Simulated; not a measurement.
**Two states of RbVF₃**

```
Rb F V
1.0
     4.21266   -0.02244    0.01266
    -0.02244    4.08299   -0.05695
     0.01266   -0.05695    4.14623
Rb F V
1 3 1
Direct
  0.94693 0.99073 0.00558
  0.52759 0.46793 0.95485
  0.95615 0.48285 0.54216
  0.51359 0.99148 0.48493
  0.50167 0.45998 0.50937
```

Level: r2SCAN, with U_eff = 3.71 eV on V d (all-electron-ortho-atomic projectors); 500 eV; 4×5×4 (shifted by 0, 0, 0.5 steps) mesh; gaussian occupations (width 0.2741 eV); the program, fixed geometry.

State A: V5 up (collinear spin). State B: no moments (no spin polarisation).

Q: Compare the two self-consistent states.

A: State A is lower by 743.4 meV an atom at zero smearing; in free energy at this smearing B lies +734.4 meV an atom from A.

```json
{"state": "A", "free energy (meV/atom)": "0.0", "largest moment in a small sphere (μB)": "2.06", "net moment (μB/cell)": "3.00", "gap on mesh (eV)": "3.70", "pressure (GPa)": "11.1", "largest force (eV/Å)": "4.47"}
{"state": "B", "free energy (meV/atom)": "734.4", "largest moment in a small sphere (μB)": "0.00", "net moment (μB/cell)": "0.00", "gap on mesh (eV)": "metal", "pressure (GPa)": "9.4", "largest force (eV/Å)": "4.32"}
```

Origin: a strained cell with displaced atoms, so it need not be a known compound. Caveats: an odd or shifted mesh can miss the band edges, so this level's true gap may be smaller; atoms or cell far from equilibrium; wide smearing; odd electron count without spin polarisation, so a magnetic state may lie lower; the Fermi level lies in a narrow band between gaps, which spin or distortion may split; the k mesh is coarse if the cell is a metal.

Of two timed runs behind this (inputs of 5 atoms), the shorter took 50 s of wall time and the longer 52 s, on one thread (processor not recorded). The program was a development build.
